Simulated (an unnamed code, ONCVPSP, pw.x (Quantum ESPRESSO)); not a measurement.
**From atom to crystal: ONCV potential for gallium (Ga)**

gallium (Ga), optimised norm-conserving Vanderbilt (ONCV), made with ONCVPSP 4.0.1.1 (patched build) (PBE, scalar-relativistic). Core [Ar] 3d10, reference 4s2 4p1. Waves: 4s: rc 1.95 bohr, ncon 4, nbas 8, qcut 2.7 1/bohr, 2 projectors, debl 2.7 Ha; 4p: rc 1.70 bohr, ncon 4, nbas 8, qcut 5.7 1/bohr, local; d scattering state at 0.4 Ha: rc 1.70 bohr, ncon 4, nbas 7, qcut 5.9 1/bohr, 3 projectors, debl 2 Ha. Local part: the p channel. Core correction: Teter function, fcfact 4, rcfact 1.35.

Crystal test: diamond Ga in pw.x 7.5, no spin, 8³ k-points, Fermi–Dirac smearing 0.01 Ry, cutoffs 105/420 Ry. The reference is all-electron LAPW (unnamed code) with the same functional, mesh and smearing; V0 and B0 come from Birch–Murnaghan fits to the pressures at five volumes. Errors are pseudo minus all-electron; Δ is the rms difference of the E(V) curves that follow from these fits, minima aligned, over ±6 % about the mean V0. Mesh and smearing are coarse, so the numbers serve the comparison and aren't converged zero-temperature values; the lattice is a test structure that the element need not adopt.

All-electron: a0 = 5.883 Å (V0 = 25.45 Å³/atom), B0 = 36.2 GPa.

**Question.** How far does the potential miss the all-electron equation of state?

**Answer.** mean pressure error (GPa): -2.20. The pressure does not cross zero within the volumes sampled, so no fit is given. This is a poor potential for the solid. Note: ghosts flagged at negative energy: d at -18.8 eV; GHOST(+) flagged for s at 140.4 eV. A true bound ghost makes a file unfit for plane-wave use.

| V (Å³/atom) | P all-electron (GPa) | P pseudo (GPa) |
| --- | --- | --- |
| 24.145 | 2.17 | -0.31 |
| 24.781 | 1.03 | -1.29 |
| 25.416 | 0.05 | -2.15 |
| 26.051 | -0.80 | -2.87 |
| 26.687 | -1.53 | -3.49 |

**Question.** At the middle volume, how do free energy and pressure move when the wave cutoff is lowered (ecutrho kept at four times it)?

**Answer.**

```json
{"cutoff (Ry)": "47", "shift of F (meV/atom)": "+110.1", "shift of P (GPa)": "+0.44"}
{"cutoff (Ry)": "63", "shift of F (meV/atom)": "+99.4", "shift of P (GPa)": "+0.63"}
{"cutoff (Ry)": "84", "shift of F (meV/atom)": "+36.9", "shift of P (GPa)": "-1.08"}
```

Input at the middle volume:

```
&control
  calculation='scf', prefix='x', pseudo_dir='./', outdir='./tmp', tstress=.true., disk_io='low'
/
&system
  ibrav=0, nat=2, ntyp=1, ecutwfc=105, ecutrho=420, nbnd=10,
  occupations='smearing', smearing='fd', degauss=0.01
/
&electrons
  conv_thr=1e-09, mixing_beta=0.4, electron_maxstep=70
/
ATOMIC_SPECIES
Ga 1.0 Ga.UPF
CELL_PARAMETERS angstrom
  0.00000000 2.94014715 2.94014715
  2.94014715 0.00000000 2.94014715
  2.94014715 2.94014715 0.00000000
ATOMIC_POSITIONS crystal
Ga 0.0000 0.0000 0.0000
Ga 0.2500 0.2500 0.2500
K_POINTS automatic
8 8 8 0 0 0
```

```bash
pw.x < Ga.scf.in > Ga.scf.out
```

Lines of the output:

```
Message from routine setup:
     using ibrav=0 with symmetry is DISCOURAGED, use correct ibrav instead
     lattice parameter (alat)  =       7.8575  a.u.
     unit-cell volume          =     343.0313 (a.u.)^3
     number of electrons       =         6.00
     number of Kohn-Sham states=           10
     kinetic-energy cutoff     =     105.0000  Ry
     charge density cutoff     =     420.0000  Ry
     scf convergence threshold =      1.0E-09
     Exchange-correlation= PBE
     number of k points=    29  Fermi-Dirac smearing, width (Ry)=  0.0100
     iteration #  1     ecut=   105.00 Ry     beta= 0.40
     total energy              =     -10.80775956 Ry
     estimated scf accuracy    <       0.00670101 Ry
     iteration #  2     ecut=   105.00 Ry     beta= 0.40
     total energy              =     -10.80796402 Ry
     estimated scf accuracy    <       0.00249846 Ry
     iteration #  3     ecut=   105.00 Ry     beta= 0.40
     total energy              =     -10.80805315 Ry
     estimated scf accuracy    <       0.00000306 Ry
     iteration #  4     ecut=   105.00 Ry     beta= 0.40
     c_bands:  1 eigenvalues not converged
     c_bands:  1 eigenvalues not converged
     c_bands:  1 eigenvalues not converged
     c_bands:  1 eigenvalues not converged
     c_bands:  3 eigenvalues not converged
     c_bands:  3 eigenvalues not converged
     c_bands:  5 eigenvalues not converged
     c_bands:  1 eigenvalues not converged
     [... 9 repeated lines left out ...]
     total energy              =     -10.80844459 Ry
     estimated scf accuracy    <       0.00000207 Ry
     iteration #  5     ecut=   105.00 Ry     beta= 0.40
     total energy              =     -10.80844967 Ry
     estimated scf accuracy    <       0.00000132 Ry
     iteration #  6     ecut=   105.00 Ry     beta= 0.40
     total energy              =     -10.80844981 Ry
     estimated scf accuracy    <       0.00000002 Ry
     iteration #  7     ecut=   105.00 Ry     beta= 0.40
     total energy              =     -10.80844992 Ry
     estimated scf accuracy    <       0.00000001 Ry
     iteration #  8     ecut=   105.00 Ry     beta= 0.40
     total energy              =     -10.80844992 Ry
     estimated scf accuracy    <          3.5E-09 Ry
     iteration #  9     ecut=   105.00 Ry     beta= 0.40
     the Fermi energy is     2.7057 ev
!    total energy              =     -10.80844993 Ry
     estimated scf accuracy    <          5.7E-10 Ry
     smearing contrib. (-TS)   =      -0.00608202 Ry
     The total energy is F=E-TS. E is the sum of the following terms:
     one-electron contribution =       2.88498428 Ry
     hartree contribution      =       0.47977864 Ry
     xc contribution           =      -5.44133053 Ry
     ewald contribution        =      -8.72580030 Ry
     convergence has been achieved in   9 iterations
          total   stress  (Ry/bohr**3)                   (kbar)     P=      -21.45
```

The run at the middle volume (29 k-points, 9 iterations) took about 46 s on one core of a shared host (Neoverse-V2, 192 threads, 1485 GiB, load 46).
